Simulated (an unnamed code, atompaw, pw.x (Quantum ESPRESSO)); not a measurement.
# From atom to crystal: PAW (atompaw) potential for Re (Z = 75)

Re, PAW, made with atompaw 4.2.0.5 (LDA (PW92), scalar-relativistic). Core [Kr] 4d10 4f14, reference 5s2 5p6 5d5 6s2 6p0. Waves: 5s (bound): rc 1.20 bohr; 6s (bound): rc 2.75 bohr; 5p (bound): rc 2.00 bohr; 6p (bound, empty): rc 2.75 bohr; 5d (bound): rc 2.75 bohr; 5d channel at 3 Ry: rc 2.75 bohr. Local part: ultrasoft scheme with l = 3 at 1 Ry, radius 2.10 bohr. Core correction: smooth core density matched at 1.90 bohr. Augmentation charge: besselshape compensation charge, radius 2.05 bohr; PAW radius 2.75 bohr; waves and projectors: modrrkj vanderbiltortho.

Atomic tests: cutoffs needed: 35 Ry and 70 Ry (the cutoffs (Ry, on a coarse ladder) from which the occupation-weighted sum of valence levels, in a spherical-Bessel basis at the reference potential, stays within 10 and 1 mRy of its value at 400 Ry); ghost test: no extra level below or beside the all-electron valence levels (s, p, d, f tested) (spherical-Bessel basis up to 400 Ry, 20 bohr box); lowest eigenvalue of the overlap operator: 0.63 (s channel).

Crystal test: bcc Re in pw.x 7.5, no spin, 15³ k-points, Fermi–Dirac smearing 0.01 Ry, cutoffs 85/850 Ry. The reference is all-electron LAPW (unnamed code) with the same functional, mesh and smearing; V0 and B0 come from Birch–Murnaghan fits to the pressures at five volumes. Errors are pseudo minus all-electron; Δ is the rms difference of the E(V) curves that follow from these fits, minima aligned, over ±6 % about the mean V0. Mesh and smearing are coarse, so the numbers serve the comparison and aren't converged zero-temperature values; the lattice is a test structure that the element need not adopt.

| V (Å³/atom) | P all-electron (GPa) | P pseudo (GPa) |
| --- | --- | --- |
| 13.730 | 23.64 | -14.64 |
| 14.092 | 11.51 | -23.12 |
| 14.453 | 0.92 | -30.45 |
| 14.814 | -8.32 | -36.80 |
| 15.176 | -16.37 | -42.26 |

All-electron: a0 = 3.071 Å (V0 = 14.49 Å³/atom), B0 = 391.0 GPa.

Pseudopotential: mean pressure error (GPa): -31.73. The pressure does not cross zero within the volumes sampled, so no fit is given. The largest radius (2.75 bohr) exceeds half the bond length (2.51 bohr), so the spheres overlap, which is one possible source of error among others. This is a poor potential for the solid. The logarithmic derivative shows an extra or strongly shifted pseudo pole above the reference energy (p near 1.10 Ry).

Problem. At the middle volume, how do free energy and pressure move when the wave cutoff is lowered (ecutrho held at 850 Ry)?

Solution.

```json
{"cutoff (Ry)": "38", "shift of F (meV/atom)": "+52.8", "shift of P (GPa)": "-1.35"}
{"cutoff (Ry)": "51", "shift of F (meV/atom)": "+27.3", "shift of P (GPa)": "-0.21"}
{"cutoff (Ry)": "68", "shift of F (meV/atom)": "+6.2", "shift of P (GPa)": "-0.42"}
```

Input at the middle volume:

```
&control
  calculation='scf', prefix='x', pseudo_dir='./', outdir='./tmp', tstress=.true., disk_io='none'
/
&system
  ibrav=0, nat=1, ntyp=1, ecutwfc=85, ecutrho=850, nbnd=15,
  occupations='smearing', smearing='fd', degauss=0.01
/
&electrons
  conv_thr=1e-09, mixing_beta=0.4, electron_maxstep=70
/
ATOMIC_SPECIES
Re 1.0 Re.UPF
CELL_PARAMETERS angstrom
  -1.53449686 1.53449686 1.53449686
  1.53449686 -1.53449686 1.53449686
  1.53449686 1.53449686 -1.53449686
ATOMIC_POSITIONS crystal
Re 0.0000 0.0000 0.0000
K_POINTS automatic
15 15 15 0 0 0
```

```bash
pw.x < Re.scf.in > Re.scf.out
```

Lines of the output:

```
Message from routine setup:
     using ibrav=0 with symmetry is DISCOURAGED, use correct ibrav instead
     lattice parameter (alat)  =       5.0226  a.u.
     unit-cell volume          =      97.5337 (a.u.)^3
     number of electrons       =        15.00
     number of Kohn-Sham states=           15
     kinetic-energy cutoff     =      85.0000  Ry
     charge density cutoff     =     850.0000  Ry
     scf convergence threshold =      1.0E-09
     Exchange-correlation= SLA PW NOGX NOGC
     number of k points=   120  Fermi-Dirac smearing, width (Ry)=  0.0100
     iteration #  1     ecut=    85.00 Ry     beta= 0.40
     total energy              =    -776.51099204 Ry
     estimated scf accuracy    <       0.07009474 Ry
     iteration #  2     ecut=    85.00 Ry     beta= 0.40
     total energy              =    -776.52075048 Ry
     estimated scf accuracy    <       0.00602848 Ry
     iteration #  3     ecut=    85.00 Ry     beta= 0.40
     total energy              =    -776.52386800 Ry
     estimated scf accuracy    <       0.00199254 Ry
     iteration #  4     ecut=    85.00 Ry     beta= 0.40
     total energy              =    -776.52430427 Ry
     estimated scf accuracy    <       0.00003041 Ry
     iteration #  5     ecut=    85.00 Ry     beta= 0.40
     total energy              =    -776.52436043 Ry
     estimated scf accuracy    <       0.00002038 Ry
     iteration #  6     ecut=    85.00 Ry     beta= 0.40
     total energy              =    -776.52436737 Ry
     estimated scf accuracy    <       0.00000088 Ry
     iteration #  7     ecut=    85.00 Ry     beta= 0.40
     total energy              =    -776.52436805 Ry
     estimated scf accuracy    <          6.4E-09 Ry
     iteration #  8     ecut=    85.00 Ry     beta= 0.40
     total energy              =    -776.52436806 Ry
     estimated scf accuracy    <          1.0E-09 Ry
     iteration #  9     ecut=    85.00 Ry     beta= 0.40
     the Fermi energy is    23.3933 ev
!    total energy              =    -776.52436806 Ry
     estimated scf accuracy    <          4.1E-11 Ry
     smearing contrib. (-TS)   =      -0.00545037 Ry
     convergence has been achieved in   9 iterations
          total   stress  (Ry/bohr**3)                   (kbar)     P=     -304.49
     Message from routine punch:
     Nothing written, as per user request (disk_io='none')
```

The run at the middle volume (120 k-points, 9 iterations) took about 29 s on one core of a shared host (Intel(R) Xeon(R) Platinum 8559C, 192 threads, 1488 GiB, load 72).
